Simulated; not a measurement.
A run of the program is set up as follows.

File input.yaml:

```yaml
crystal:
  lattice:
    - [3.66317621, 0.0, 0.0]
    - [0.0, 3.66317621, 0.0]
    - [0.0, 0.0, 3.66317621]
  atoms:
    - { symbol: Sn, position: [0.0, 0.0, 0.0] }
    - { symbol: S, position: [0.5, 0.5, 0.5] }
hamiltonian:
  xc: revpbe
  pseudopotentials: { kind: paw }
kpoints:
  mp_grid: { grid: [7, 7, 7] }
  band_path:
    path:
      - [[0.0, 0.0, 0.0], [0.0, 0.5, 0.0], [0.5, 0.5, 0.0], [0.0, 0.0, 0.0], [0.5, 0.5, 0.5], [0.0, 0.5, 0.0]]
      - [[0.5, 0.5, 0.0], [0.5, 0.5, 0.5]]
    npoints: 14
scf:
  occupations: { method: fermi_dirac, width: 0.05 }
  n_extra_bands: 6
output:
  forces: true
  stress: true
  eigenvalues: true
  fatbands: false
```

Potentials or basis: built-in PAW.

The run is started by

```sh
$ dft run input.yaml --threads 2 --pin off --max-ram 5632MiB --backend cpu --events-out ev --progress --plain --runs-dir out
```

(1) Estimate the band gap on the k mesh.

(2) What does it give for the pressure?

Answers

(1) none (metal or under the smearing width).

(2) -3.4 GPa.

Caveat: spin-orbit coupling is left out, which moves the levels of the heavy elements; the PAW data sets come from PBE, with cores solved anew for the run's functional, which leaves a small shift of forces and pressure.

Run time: the revPBE band structure behind this (2 atoms in its input) took 1.2 s of wall time on 2 threads of Arm Neoverse V2, with a peak memory of 0.29 GiB. The host was shared with other jobs. The program was a development build.
